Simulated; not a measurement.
## Calculated electric field gradients for Mo3S4 under strain

The cell is an entry of the Crystallography Open Database (COD), relaxed with PBE at fixed cell and then changed (z compressed by 2 %, ions relaxed).

```
CELL_PARAMETERS angstrom
4.60000 2.65581 3.55414
-4.60000 2.65581 3.55414
0.00000 -5.31162 3.55414
ATOMIC_POSITIONS crystal
Mo 0.21032 0.40481 0.54834
Mo 0.54834 0.21032 0.40481
Mo 0.40481 0.54834 0.21032
Mo 0.78968 0.59519 0.45166
Mo 0.45166 0.78968 0.59519
Mo 0.59519 0.45166 0.78968
S 0.21334 0.21334 0.21334
S 0.78666 0.78666 0.78666
S 0.38432 0.13283 0.73578
S 0.73578 0.38432 0.13283
S 0.13283 0.73578 0.38432
S 0.61568 0.86717 0.26422
S 0.26422 0.61568 0.86717
S 0.86717 0.26422 0.61568
```

Atom numbers follow the list; atoms alike are taken as one site, whose name carries the number of the first.

The numbers come from a DFT calculation (PBE, plane waves and PAW, scalar-relativistic, 420 eV cutoff, Γ-centred 6×6×6 k-points, Fermi–Dirac smearing 0.05 eV).

C_Q = eQV_zz/h, which is 24.18 MHz for Q = 1 b and V_zz = 10²¹ V/m²; η = (V_xx − V_yy)/V_zz. Directions are in the Cartesian axes of the cell vectors above, for the atom listed; none is given where the gradient is under 0.02 or η is above 0.95.

Question: Which values are expected at the nuclei?

Answer: 

```csv
site,first atom,first shell,V_zz (10²¹ V/m²),η,"direction of V_zz (x, y, z)"
Mo,1,5 S at 2.40–2.45 Å; also 2 Mo at 2.70 Å,3.07,0.47,0.79 -0.60 -0.13
S7,7,3 Mo at 2.43 Å,-1.05,0.00,0.00 0.00 1.00
S9,9,4 Mo at 2.40–2.45 Å,-4.26,0.93,0.40 0.06 0.91
```

An axis of threefold or higher order runs through S7, so V_zz lies along it and η is zero.

The run finds no gap above 0.1 eV (a metal, or nearly one), so the gradients can move by 10 % or more with the k-mesh. Without spin–orbit coupling (the program notes it for Mo) the gradients can shift by some per cent, and by up to a factor of two, as the program warns.

Timing: the run behind this (14 atoms in its input) took 67 s (wall time) on 4 threads of Intel Xeon Platinum 8259CL (Skylake/Cascade Lake), with a peak memory of 1.3 GiB. Command: `dft run input.yaml --threads 4 --pin off --max-ram 8192MiB --backend cpu --events-out ev --progress --plain --runs-dir out`. The host was shared with other jobs. The program was a development build.
